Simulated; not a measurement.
Free-standing sheet of BN (a trial structure of the honeycomb type), relaxed with PBE+D3(BJ):

```yaml
crystal:
  lattice:
    - [2.50884, 0.00000, 0.00000]
    - [-1.25442, 2.17272, 0.00000]
    - [0.00000, 0.00000, 28.00000]
  periodic: [true, true, false]
  atoms:
    - { symbol: B, position: [0.33333, 0.66667, 0.50000] }
    - { symbol: N, position: [0.66667, 0.33333, 0.50000] }
```

These are results of DFT PBE+D3(BJ), scalar-relativistic, plane waves, PAW, not measurements. Cutoff 420 eV; k points 12×12×1 on the computed 2-atom cell (Γ-centred); Gaussian smearing, width 0.02 eV; no spin polarisation. The sheet is isolated along c (Coulomb cut-off).

| Property | Result |
| --- | --- |
| Band gap on the sampled k points | 4.68 eV |
| Least direct gap | 4.68 eV (the gap is direct) |
| Ionisation potential from the Kohn-Sham band edge | 5.82 eV |
| Electron affinity from the Kohn-Sham band edge | 1.14 eV |

Problem. What does PBE+D3(BJ) with spin-orbit coupling give at the same atoms (12×12×1 mesh, 420 eV)?

Solution. Band gap on the sampled k points 4.68 eV; least direct gap 4.68 eV (the gap is direct); ionisation potential from the Kohn-Sham band edge 5.82 eV; electron affinity from the Kohn-Sham band edge 1.14 eV.

Problem. What does r2SCAN give at the same atoms (12×12×1 mesh, 500 eV)?

Solution. Band gap on the sampled k points 5.28 eV; least direct gap 5.34 eV; ionisation potential from the Kohn-Sham band edge 6.05 eV; electron affinity from the Kohn-Sham band edge 0.78 eV.

Wall times with 2 atoms in the input: r2SCAN single point, 13 s; PBE+D3(BJ) single point with spin-orbit coupling, 14 s; PBE+D3(BJ) single point, 82 s. They ran on one thread (processor not recorded). This isn't a like-for-like benchmark. The program was a development build.
